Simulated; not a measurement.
Runs of the program on CuO. It takes space group F-43m (No. 216, cubic). The conventional cell has a = 4.655 Å, b = 4.655 Å, c = 4.655 Å, α = 90.00°, β = 90.00°, γ = 90.00°. Cu (site symmetry -43m) is surrounded by 4 O at 2.02 Å. O (site symmetry -43m) is surrounded by 4 Cu at 2.02 Å. Measurements of this composition are mostly on another form, of space group No. 15.

```csv
task,level,U,cell,k mesh,cutoff (eV),q mesh,points for each segment of the path,hubbard projectors,double counting,gap on the mesh (eV),pressure (GPa),relaxed volume (Å³/atom)
phonons,LDA,-,as given,8 × 8 × 8,420,2 × 2 × 2,8,-,-,none,-,-
single point,PBE,-,as given,10 × 10 × 10,250,-,-,-,-,none,-17.6,-
band structure,PBEsol+U,Cu d U = 4.5 eV,as given,10 × 10 × 10,420,-,14,ortho-atomic (the default),fll (the default),none,-13.2,-
single point,PBE,-,as given,10 × 10 × 10,800,-,-,-,-,none,-9.6,-
relaxation of cell and atoms,r2SCAN+D3(BJ),-,relaxed,10 × 10 × 10,500,-,-,-,-,none,0.0,(b)
relaxation of cell and atoms,PBE+D3(BJ),-,relaxed,10 × 10 × 10,420,-,-,-,-,none,0.0,11.29
single point,PBE,-,as given,13 × 13 × 13,420,-,-,-,-,none,-9.6,-
band structure,LDA+U,Cu d U = 5.3 eV,as given,10 × 10 × 10,420,-,14,ortho-atomic (the default),fll (the default),none,-17.6,-
relaxation of cell and atoms,PBE+U,Cu d U = 4.5 eV,relaxed,10 × 10 × 10,420,-,-,ortho-atomic (the default),fll (the default),none,0.0,(a)
relaxation of cell and atoms,RPBE,-,relaxed,10 × 10 × 10,420,-,-,-,-,none,0.0,12.01
band structure,r2SCAN+U,Cu d U = 4.5 eV,as given,10 × 10 × 10,500,-,14,ortho-atomic (the default),fll (the default),none,-12.5,-
```

Alike in all rows: potentials or basis built-in PAW; no spin polarisation; smearing fermi-dirac 0.05 eV.

Fill in the values left out.

(a) 11.79; (b) 11.00.

Caveats: an odd number of electrons without spin polarisation forces a metal; a magnetic or distorted state may lie lower; the run has no spin polarisation; semilocal functionals often make such compounds metallic where correlation or magnetic order opens a gap, which also shifts bond lengths (some runs); the PAW data sets come from PBE, with cores solved anew for the run's functional, which leaves a small shift of forces and pressure (some runs); U without spin polarisation on a metal has little footing (some runs); the plane-wave basis is chosen anew once the cell has moved, so the energies of steps on either side of that aren't comparable (some runs).

A gap of «none» marks a metal or a gap under the smearing width.

Time and hardware: 11 timed runs behind this needed 0.87 to 18 s of wall time each (median 6.3 s), on 2 threads of Arm Neoverse V1. For example: PBE single point (3 runs, 2 atoms), 0.87 to 2.4 s each; PBEsol+U band structure (2 atoms), 3.7 s; r2SCAN+U band structure (2 atoms), 6.3 s; PBE+D3(BJ) cell relaxation (2 atoms), 9.9 s; PBE+U cell relaxation (2 atoms), 11 s; LDA phonon run, 18 s. Launch command: `dft run input.yaml --threads 2 --pin off --max-ram 5632MiB --backend cpu --events-out ev --progress --plain --runs-dir out`. This isn't a like-for-like benchmark. The hosts were shared with other jobs. The program was a development build.
